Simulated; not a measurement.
## Property card of a CaH2O2 sheet

The structure comes from a generated guess, relaxed at this level; another structure or a mixture of phases may lie lower.

These are results of DFT PBE, scalar-relativistic, plane waves, PAW, not measurements. Settings: cutoff 420 eV, Γ-centred mesh 8×8×1 on the computed 5-atom cell, Gaussian smearing of 0.02 eV; no spin polarisation.

Only a and b repeat, and vacuum parts the sheet from its images along c.

```cif
data_structure
_symmetry_space_group_name_H-M 'P 1'
_symmetry_Int_Tables_number 1
_cell_length_a 3.6305
_cell_length_b 3.6310
_cell_length_c 32.0824
_cell_angle_alpha 90.000
_cell_angle_beta 90.000
_cell_angle_gamma 119.996
_cell_volume 366.28
loop_
_atom_site_label
_atom_site_type_symbol
_atom_site_fract_x
_atom_site_fract_y
_atom_site_fract_z
_atom_site_occupancy
Ca1 Ca 0.91074 0.00000 0.29611 1
H1 H 0.24407 0.66654 0.23066 1
H2 H 0.57753 0.33346 0.36157 1
O1 O 0.57748 0.33339 0.33143 1
O2 O 0.24409 0.66661 0.26079 1
```

Energies over the elements count from the elements' standard structures at the same level (H₂, O₂ as molecules), with no fitted energy shifts.

* Layer group: p-3m1 (No. 72)
* In-plane cell: a = 3.631 Å, b = 3.631 Å, γ = 120.0°
* Area per atom: 2.28 Å²
* Thickness between the outermost nuclei: 4.20 Å
* Energy over the elements: −1.864 eV/atom
* Band gap over mesh and path: 3.72 eV
* Löwdin character of the top 1 eV of the valence band: O 2p 95 %
* Bader charges (e): Ca1 1.60, H2 0.51, H3 0.51, O4 -1.31, O5 -1.31

Levels along Γ–M–K–Γ, in eV from a zero inside the gap, sorted by energy at each point. Points in fractions of the primitive reciprocal vectors: Γ (0.000 0.000 0.000), M (0.500 0.000 0.000), K (0.333 0.333 0.000).
| point | k (1/Å, with 2π) | band 9 | band 10 | band 11 | band 12 | band 13 | band 14 | band 15 |
| --- | --- | --- | --- | --- | --- | --- | --- | --- |
| Γ | 0.000 | -2.80 | -2.80 | -1.86 | -1.86 | 1.86 | 2.23 | 3.29 |
| - | 0.500 | -2.71 | -2.66 | -2.63 | -2.06 | 2.92 | 3.04 | 4.25 |
| M | 0.999 | -3.34 | -2.65 | -2.52 | -2.27 | 4.73 | 5.16 | 5.19 |
| - | 1.288 | -3.23 | -2.83 | -2.51 | -2.33 | 5.05 | 5.33 | 5.37 |
| K | 1.576 | -3.02 | -2.89 | -2.89 | -2.24 | 5.46 | 5.57 | 5.57 |
| - | 2.153 | -2.82 | -2.64 | -2.63 | -2.17 | 3.23 | 3.32 | 4.57 |
| Γ | 2.730 | -2.80 | -2.80 | -1.86 | -1.86 | 1.86 | 2.23 | 3.29 |

The last run used an 8×8×1 mesh for its 5-atom cell and Gaussian smearing of 0.02 eV. Kohn–Sham gaps at this level usually fall short of measured ones. With hydrogen, zero-point motion can shift formation energies by some tens of meV/atom.

Timing: one of the runs behind this, the PBE single point (5 atoms in its input), took 3.8 min on one thread of Arm Neoverse N1, with a peak memory of 0.58 GiB. Launch command: `dft run input.yaml --threads 1 --pin off --max-ram 2560MiB --backend cpu --events-out ev --progress --plain --runs-dir out`. The host was shared with other jobs. The program was a development build.
